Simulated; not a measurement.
input.yaml

```yaml
crystal:
  lattice:
    - [2.9049761687, 0.0, 0.0]
    - [-1.4524880844, 2.5157831594, 0.0]
    - [0.0, 0.0, 9.4861587676]
  atoms:
    - { symbol: Ga, position: [0.0, 0.0, 0.0] }
    - { symbol: Ga, position: [0.0, 0.0, 0.5] }
    - { symbol: Ga, position: [0.3333333333, 0.6666666667, 0.25] }
    - { symbol: Ga, position: [0.6666666667, 0.3333333333, 0.75] }
hamiltonian:
  xc: rpbe
  pseudopotentials:
    kind: paw
    paw:
      Ga: "pseudopotentials/Ga.paw"
basis:
  ecutwfc: 420
  fft_grid_basis: typed
kpoints:
  mp_grid: { grid: [13, 13, 4], shift: [0, 0, 0] }
magnetization:
  spin_polarized: false
scf:
  occupations: { method: fermi_dirac, width: 0.1 }
  lower_state_search: "off"
output:
  stress: true
```

Output

```
Engine: dft, x86_64-unknown-linux-gnu
Pseudopotentials: kind: paw
Pseudopotential: Ga, paw, valence charge 13, recommended cutoff 420 eV (normal) 
Functional definition: RPBE
  parameter kappa = 0.804
  parameter beta = 0.06672455060314922
  exchange = rpbe_x(kappa = kappa, mu = beta*pi^2/3)
  correlation = pbe_c(beta = beta)
Crystal: 4 atoms, lattice volume = 69.328 Å³
Basis set: ecut = 420 eV, 1351 PW (Γ)
Bands: 30, of which v1, the nominal top of the filled ones, is band 26 counted from 1 (25 counted from 0)
Symmetry: 24 space group operations
Space group: P63/mmc (ITA 194), of the structure as read, at distance tolerance 4.1e-5 Å
k-points: 63 of 676
Non-local potential: Ga, projectors of the file, l = 0: 2, l = 1: 2, l = 2: 3, l = 3: 1
PAW form: soft (Blöchl's): semilocal exchange-correlation on the pseudo side does not see the compensation charge
PAW frozen core: Ga, regenerated for the run's functional, and the local potential with it (the file was generated under x = pbe(κ = 0.804, μ = 0.2195149727645171), c = pbe(β = 0.06672455060314922))
PAW one-centre angular grid: Ga, 590 points (default); XC on 64 Gauss nodes
Initial density: superposition of atomic densities (neutral atoms: chi_scale 0, normalization atom), corrected by the library's trained network
Initial wavefunctions: pseudopotential atomic-orbital guess
Functional: x = rpbe, c = pbe(β = 0.06672455060314922)
SCF iter   1: F=—  HF=-15154.154023 eV  |F-HF|=—  |Δ(HF+E_count)|=         —  Δρ=4.77e-3  dr2=5.35e-3  ethr=1.77e-3  ⟨swp⟩=5.7  Hψ=15558  notcnv=0  defer=14
automatic band count: the SCF goes on with 34 bands, as 30 were too few: the levels above may hold too much charge
SCF iter   2: F=—  HF=-15154.151130 eV  |F-HF|=—  |Δ(HF+E_count)|=   2.89e-3  Δρ=1.51e-3  dr2=1.12e-3  ethr=1.03e-5  ⟨swp⟩=2.0  Hψ=3906  notcnv=0  defer=24
SCF iter   3: F=—  HF=-15154.150901 eV  |F-HF|=—  |Δ(HF+E_count)|=   2.29e-4  Δρ=1.22e-3  dr2=5.62e-4  ethr=2.16e-6  ⟨swp⟩=2.0  Hψ=3319  notcnv=0  defer=24
SCF iter   4: F=—  HF=-15154.150929 eV  |F-HF|=—  |Δ(HF+E_count)|=   2.80e-5  Δρ=4.68e-4  dr2=9.11e-5  ethr=1.08e-6  ⟨swp⟩=1.0  Hψ=2059  notcnv=0  defer=24
SCF iter   5: F=—  HF=-15154.150933 eV  |F-HF|=—  |Δ(HF+E_count)|=   3.53e-6  Δρ=8.36e-5  dr2=3.11e-6  ethr=1.75e-7  ⟨swp⟩=2.1  Hψ=2864  notcnv=0  defer=24
SCF iter   6: F=—  HF=-15154.150933 eV  |F-HF|=—  |Δ(HF+E_count)|=   4.95e-7  Δρ=1.89e-5  dr2=1.45e-7  ethr=5.98e-9  ⟨swp⟩=2.0  Hψ=3672  notcnv=0  defer=24
SCF iter   7: F=-15154.150933 eV  HF=-15154.150933 eV  |F-HF|=1.07e-8  |Δ(HF+E_count)|=   1.44e-7  Δρ=7.05e-6  dr2=2.76e-8  ethr=1.92e-10  ⟨swp⟩=4.4  Hψ=7664  notcnv=0
SCF 1 converged in 7 iterations: F = -15154.150933 eV  dr2 = 2.76e-8
SCF converged after 7 iterations
Free energy (F): -15154.150933 eV
Harris-Foulkes:  -15154.150933 eV  (|F-HF|=1.07e-8)
Internal energy: -15154.101535 eV  (E = F + TS)
E sigma→0 (E₀):  -15154.126234 eV
Entropy (-TS):   -0.049398 eV (-12.350 meV/atom)
Fermi energy:    11.082617 eV
--- Per-component energies (eV) ---
  E_band       = -76.826916
  E_kinetic    = 461.153671
  E_local      = -6882.010961  (includes V_loc(G=0)·N_el)
  E_nonlocal   = 1689.291632
  E_hartree    = 3254.246904
  E_xc         = -279.249468
  E_vxc        = -233.995589  (∫ρ·V_xc dr)
  E_paw        = -7965.148738  (= ΣΔE_a)
  E_vpaw       = -1619.747371  (= ΣTr[D̂ρ^β])
  E_aug_tail   = -0.000518  (compensation charges beyond the density's cutoff)
  E_ewald      = -5431.887778
  E_core_change = -0.496279  (= ΣΔE_core)
  E_smearing   = -0.049398  (= −TS)
  E_closure    = -0.000000  (closes the sum)
  Σ components = -15154.150933   (vs F -15154.150933, Δ=0.00e0)
--- Stress (GPa, compression-positive) ---
        7.485362       0.000000       0.000000
       -0.000000       7.485362       0.000000
        0.000000       0.000000       7.593782
  P = ⅓ Tr σ = 7.5215 GPa (75.215 kbar)
```

Timing: the RPBE equation of state behind this (4 atoms in its input) took 4.8 s on 2 threads of Intel Xeon Platinum 8375C (Ice Lake). The host was shared, so the time is rough. The program was a development build.
